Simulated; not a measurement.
The calculation used DFT PBE, scalar-relativistic, plane waves, PAW. All cells share a 420 eV cutoff and Γ-centred k meshes spaced at most about 0.3 Å⁻¹ (about 0.25 or finer for metals, 2π included). No spin polarisation.

These are static total energies at zero pressure.

Compare these two cells of SbP₂, each relaxed at this level.

A.

```xyz
3
Lattice="0.0000 3.2448 3.2448 3.2448 0.0000 3.2448 3.2448 3.2448 0.0000" Properties=species:S:1:pos:R:3 pbc="T T T"
Sb    0.0000    0.0000    0.0000
P     1.6224    1.6224    1.6224
P     4.8672    4.8672    4.8672
```

B.

```xyz
6
Lattice="3.3297 -3.3474 0.0000 3.3297 3.3474 0.0000 -1.4866 0.0000 6.5083" Properties=species:S:1:pos:R:3 pbc="T T T"
Sb    1.6648    1.6737    0.0000
Sb    0.9215   -1.6737    3.2542
P     1.5548    1.0294    2.7009
P     4.3613    1.0294    0.5533
P     3.6180   -1.0294    3.8075
P     0.8115   -1.0294    5.9551
```

**Question.** Which is lower in energy, and by how much?

**Answer.** B is lower, by 0.51 eV/atom. A has the fluorite type, space group Fm-3m (No. 225), 22.8 Å³/atom and no gap on its mesh; B has space group C2/c (No. 15), 24.2 Å³/atom and no gap. Counting P atoms around Sb (those within 1.25 times the shortest such distance or 1.15 times the sum of covalent radii), A has Sb 8 and B has Sb 6. B holds P–P pairs (shortest 2.12 Å); in A the shortest P–P distance is 3.24 Å. The lower one is the more open, so pressure narrows the difference. Even the lower one lies +0.23 eV/atom against the reference forms of the elements (uncorrected), so neither is stable at this level. Both come from invented guesses. The lowest form computed isn't among them: it has space group P1 (No. 1), 26.3 Å³/atom and lies 16 meV/atom below the best shown.

These runs have no spin–orbit coupling, which can matter for Sb. In Fm-3m an odd number of electrons in the primitive cell allows no gap without spin; a larger cell or a magnetic state could open one. Cells relaxed within their symmetry can be saddle points. Some types were kept out of the candidates beforehand, so the set may lack a known form.
